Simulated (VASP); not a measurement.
Wanted: the native input for a VASP 6.6.1 run.

| Quantity | Value |
| --- | --- |
| Task | single point |
| Functional | PBE |
| Dispersion | D3(BJ) |
| Potentials or basis | VASP PAW PBE potentials, release 64 (W_sv, S) |
| Cutoff | 520 eV |
| k mesh | 15 × 15 × 1 |
| Occupations | gaussian, width 0.1 eV |
| Spin | no spin polarisation |
| Dipole correction | yes |
| Further INCAR settings | ALGO = Fast; EDIFF = 1e-07; NBANDS = 20 |

The structure of WS2 lies in POSCAR:

```
WS2
1.0
    3.1682884517      0.0000000000      0.0000000000
   -1.5841442259      2.7438182857      0.0000000000
    0.0000000000      0.0000000000     32.0000000000
W S
1 2
Direct
    0.0000000000      0.0000000000      0.5000000000
    0.3333333333      0.6666666667      0.5497824584
    0.6666666667      0.3333333333      0.4502175416
```

The cell was built by a generator and needn't be a form met in nature.

These files were run (other wordings do the same):

INCAR

```
PREC = Accurate
ENCUT = 520
EDIFF = 1E-7
ISMEAR = 0
SIGMA = 0.1
LREAL = False
LASPH = True
NELM = 100
ALGO = Fast
ISIF = 2
LWAVE = False
LCHARG = False
LDIPOL = True
IDIPOL = 3
DIPOL = 0.5 0.5 0.500
GGA = PE
IVDW = 12
NBANDS = 20
```

KPOINTS

```
Automatic mesh
0
Gamma
  15 15 1
```

Potentials or basis: VASP PAW PBE potentials, release 64 (W_sv, S).

Run with:

```console
$ cat potpaw_PBE.64/W_sv/POTCAR potpaw_PBE.64/S/POTCAR > POTCAR
$ mpirun -np 1 vasp_std > vasp.out
```

Results of the run:

The band gap on the k mesh is none (metal or under the smearing width). The dispersion energy per atom is -0.308 eV.

Wall time 2.7 min on 1 thread of Intel(R) Xeon(R) Platinum 8488C (Sapphire Rapids), with other jobs on the host, peak memory 0.44 GiB.
